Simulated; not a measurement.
LuAs in the zincblende structure, relaxed with r2SCAN: it is cubic, F-43m (No. 216); a = 6.311 Å in the conventional setting, 31.42 Å³ an atom. Lu has 4 As at 2.73 Å; As has 4 Lu at 2.73 Å. The primitive cell holds 2 atoms in 62.83 Å³. Simulation only: non-magnetic, and no claim that this is the phase found in nature.

Computed values: PBE gives a gap of 1.65 eV and PBE0 (25 % exact exchange) 3.05 eV; one over PBE's mean ε∞ is 0.139. HSE06+SOC (4×4×4) gives a least gap of 2.35 eV, direct. r2SCAN's ε∞ is 6.48.

**Taking the gap as linear in the share of unscreened exchange, estimate the gap of the hybrid whose share is 1/ε∞.** The slope is (3.05 − 1.65)/0.25 = 5.60 eV per unit share, so E_g ≈ 1.65 + 5.60 × 0.139 = 2.43 eV. The run with that share gives 2.42 eV (6×6×6 mesh), -0.01 eV from the straight line.

**At what wavelength does absorption set in by HSE06+SOC, excitons left aside?** λ = 1239.84 eV nm/E: 528 nm for the least gap. The direct edge lies in the visible range.

**What refractive index and reflectivity at normal incidence follow, below the gap and above the phonons?** n = √6.48 = 2.546; R = ((n − 1)/(n + 1))² = (1.546/3.546)² = 19.0 % a face.

Only the levels marked +SOC include spin-orbit coupling.

The meshes of the hybrids are coarse, so their gaps aren't converged to the digits shown.

Time and hardware: 9 timed runs behind this (inputs of 2 atoms) took 5.8 s to 6.5 min of wall time each (median 60 s), on 2 threads of Arm Neoverse N1. For example: PBE band structure, 9.6 s; PBE relaxation, 22 s; r2SCAN relaxation, 27 s; PBE0 single point, 3.8 min. Each time covers all that its run computed. The hosts were shared with other jobs. The program was a development build.
